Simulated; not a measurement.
Cu Kα1 powder pattern (kinematic, no thermal factors).
2θ (°) (relative intensity): 19.23 (59), 25.37 (8), 27.18 (100), 32.03 (9), 36.19 (12), 37.52 (1), 38.92 (39), 39.02 (5), 41.29 (33), 47.03 (8), 47.12 (3), 52.11 (14), 53.11 (5), 54.27 (24), 56.05 (14), 56.29 (13), 58.82 (2), 59.75 (23), 60.13 (3), 62.48 (3), 62.71 (3), 66.32 (1), 66.90 (16), 66.98 (5), 72.23 (7), 72.86 (2), 76.80 (4), 77.27 (5), 77.62 (2), 80.06 (5), 80.26 (10), 83.22 (5), 83.56 (4), 83.82 (2), 87.97 (3), 89.09 (1), 89.63 (4), 89.69 (3)

The pattern is computed from a structure relaxed with DFT PBE, scalar-relativistic, plane waves, PAW. Collinear spin, ending at 0.5 μB a primitive cell. Its elements are Br, F, Ta.

Task: Give the structure.

Result: TaBrF₄.
Space group P4/mmm (No. 123). a = 3.508 Å, b = 3.508 Å, c = 9.226 Å, α = 90.00°, β = 90.00°, γ = 90.00°
| atom | site | symmetry | x | y | z |
| --- | --- | --- | --- | --- | --- |
| Ta | 1a | 4/mmm | 0.0000 | 0.0000 | 0.0000 |
| Br | 1d | 4/mmm | 0.5000 | 0.5000 | 0.5000 |
| F | 4i | 2mm. | 0.5000 | 0.0000 | 0.8773 |

A pattern alone doesn't exclude other cells with like lines; this is the one computed.

Another cell of TaBrF4 relaxed alike, in P4/mmm, lies 67 meV/atom lower, so this cell isn't the stable form at this level.

The cell was found from a structure generator's guess, not taken from experiment. No dispersion correction is applied, so the spacing between layers, chains or molecules is poorly fixed.

Cost: 3 of the runs behind this (inputs of 6 atoms) took 93 s to 6.3 min of wall time each, on one thread of Intel Xeon Platinum 8488C (Sapphire Rapids). Launch command: `dft run input.yaml --threads 1 --pin off --max-ram 2560MiB --backend cpu --events-out ev --progress --plain --runs-dir out`. The hosts were shared, and the program was a development build.
